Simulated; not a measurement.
# Mn started on an Al site in zincblende AlN, 64 atoms, charge −1

All numbers come from an electronic-structure code (PAW, plane waves, no spin–orbit coupling) at the single k point (¼, ¼, ¼) without its symmetry partners. The atoms were relaxed with PBEsol in a fixed cell; other functionals are single points on those atoms unless said otherwise. The valence top and gap of the host come from its small cell on a dense mesh, with the band extrema sought between the mesh points, lined up by the mean potential, PBEsol gap 3.19 eV, HSE06 gap 4.55 eV. The charge correction uses an assumed dielectric constant of 8.5.

Relaxed structure:

```yaml
crystal:
  lattice:
    - [8.75544, 0.00000, 0.00000]
    - [0.00000, 8.75544, 0.00000]
    - [0.00000, 0.00000, 8.75544]
  atoms:
    - { symbol: Al, position: [0.99953, 0.99993, 0.00011] }
    - { symbol: Al, position: [0.99948, 0.99997, 0.50026] }
    - { symbol: Al, position: [0.99949, 0.50009, 0.00011] }
    - { symbol: Al, position: [0.99955, 0.49996, 0.50016] }
    - { symbol: Al, position: [0.49963, 0.99994, 0.00007] }
    - { symbol: Al, position: [0.49953, 0.99994, 0.50013] }
    - { symbol: Al, position: [0.49954, 0.49995, 0.00015] }
    - { symbol: Al, position: [0.24947, 0.24991, 0.99970] }
    - { symbol: Al, position: [0.24937, 0.24987, 0.50070] }
    - { symbol: Al, position: [0.24945, 0.75004, 0.00057] }
    - { symbol: Al, position: [0.24944, 0.75006, 0.49969] }
    - { symbol: Al, position: [0.74958, 0.24986, 0.00053] }
    - { symbol: Al, position: [0.74957, 0.24988, 0.49964] }
    - { symbol: Al, position: [0.74961, 0.74999, 0.99964] }
    - { symbol: Al, position: [0.74957, 0.74997, 0.50066] }
    - { symbol: Al, position: [0.24948, 0.99956, 0.25009] }
    - { symbol: Al, position: [0.24942, 0.00038, 0.75020] }
    - { symbol: Al, position: [0.24940, 0.50053, 0.24999] }
    - { symbol: Al, position: [0.24945, 0.49949, 0.75026] }
    - { symbol: Al, position: [0.74956, 0.00037, 0.25004] }
    - { symbol: Al, position: [0.74959, 0.99943, 0.75017] }
    - { symbol: Al, position: [0.74964, 0.49949, 0.25005] }
    - { symbol: Al, position: [0.74953, 0.50045, 0.75016] }
    - { symbol: Al, position: [0.99909, 0.24991, 0.25009] }
    - { symbol: Al, position: [0.99993, 0.24988, 0.75020] }
    - { symbol: Al, position: [0.99998, 0.75003, 0.25006] }
    - { symbol: Al, position: [0.99909, 0.74999, 0.75023] }
    - { symbol: Al, position: [0.50004, 0.24985, 0.24997] }
    - { symbol: Al, position: [0.49903, 0.24983, 0.75025] }
    - { symbol: Al, position: [0.49905, 0.75004, 0.25006] }
    - { symbol: Al, position: [0.50003, 0.74997, 0.75018] }
    - { symbol: Mn, position: [0.49956, 0.50002, 0.50024] }
    - { symbol: N, position: [0.12456, 0.12497, 0.12518] }
    - { symbol: N, position: [0.12349, 0.12393, 0.62540] }
    - { symbol: N, position: [0.12347, 0.62521, 0.12411] }
    - { symbol: N, position: [0.12403, 0.62545, 0.62565] }
    - { symbol: N, position: [0.62476, 0.12394, 0.12413] }
    - { symbol: N, position: [0.62504, 0.12445, 0.62566] }
    - { symbol: N, position: [0.62503, 0.62545, 0.12464] }
    - { symbol: N, position: [0.63278, 0.63324, 0.63341] }
    - { symbol: N, position: [0.37430, 0.37476, 0.12462] }
    - { symbol: N, position: [0.36641, 0.36684, 0.63348] }
    - { symbol: N, position: [0.37459, 0.87626, 0.12416] }
    - { symbol: N, position: [0.37429, 0.87577, 0.62565] }
    - { symbol: N, position: [0.87579, 0.37501, 0.12414] }
    - { symbol: N, position: [0.87532, 0.37469, 0.62558] }
    - { symbol: N, position: [0.87480, 0.87520, 0.12513] }
    - { symbol: N, position: [0.87572, 0.87612, 0.62532] }
    - { symbol: N, position: [0.37433, 0.12447, 0.37497] }
    - { symbol: N, position: [0.37459, 0.12396, 0.87644] }
    - { symbol: N, position: [0.36640, 0.63324, 0.36704] }
    - { symbol: N, position: [0.37425, 0.62545, 0.87597] }
    - { symbol: N, position: [0.87581, 0.12395, 0.37522] }
    - { symbol: N, position: [0.87474, 0.12490, 0.87538] }
    - { symbol: N, position: [0.87535, 0.62543, 0.37490] }
    - { symbol: N, position: [0.87570, 0.62510, 0.87631] }
    - { symbol: N, position: [0.12402, 0.37477, 0.37492] }
    - { symbol: N, position: [0.12349, 0.37501, 0.87642] }
    - { symbol: N, position: [0.12353, 0.87624, 0.37523] }
    - { symbol: N, position: [0.12449, 0.87519, 0.87540] }
    - { symbol: N, position: [0.63281, 0.36686, 0.36701] }
    - { symbol: N, position: [0.62498, 0.37470, 0.87595] }
    - { symbol: N, position: [0.62502, 0.87576, 0.37493] }
    - { symbol: N, position: [0.62469, 0.87615, 0.87634] }
```

Chemical potentials μ are those of reference phases of the elements at zero temperature by the same functional (the usual solids, diamond for C, grey Sn, and the molecules H2, N2, O2, F2, Cl2, Br2 and S8).

```tsv
functional	E(defect) − E(host) − Σ nμ + q·E_VBM (eV)	monopole (eV)	alignment (eV)	formation energy at E_F = VBM (eV)	moment (μB)	wall time, shared host
PBEsol	5.69	0.27	-0.16	5.80	5.0	13 s on NVIDIA H100 (relaxation)
```

Q: Estimate the formation energy and moment that HSE06 gives on these atoms.

A: 4.86 eV at E_F = VBM (4.75 eV before the monopole term 0.27 eV and the alignment -0.16 eV), moment 5.0 μB.

Q: How does the monopole term follow by hand for this cubic cell?

A: q²·α·e²/(4πε₀)/(2εL) with the Madelung constant α = 2.837 and e²/4πε₀ = 14.40 eV·Å: 1 × 2.837 × 14.40 / (2 × 8.5 × 8.755) = 0.27 eV.

HSE06 one-electron levels near the gap (the ten most localised at most), from the host's valence top, not corrected for the charge's images:

```
level (eV)  spin  filling  atoms sharing it  element of the atom with most weight
     -0.30  down     1.00              36.5                                spread
     -0.23  down     1.00              32.7                                spread
     -0.23  down     1.00              32.7                                spread
     -0.10  down     1.00              22.2                                spread
     -0.10  down     1.00              22.3                                spread
      0.27    up     1.00               4.5                                    Mn
      0.27    up     1.00               4.5                                    Mn
      1.54    up     1.00               4.0                                    Mn
      1.66    up     1.00               4.5                                    Mn
      1.66    up     1.00               4.5                                    Mn
```

All elements are taken at their own reference at once; growth conditions shift these energies, within the limits that competing phases set.

One k point and a cell of this size can leave errors of several tenths of an eV in such numbers.
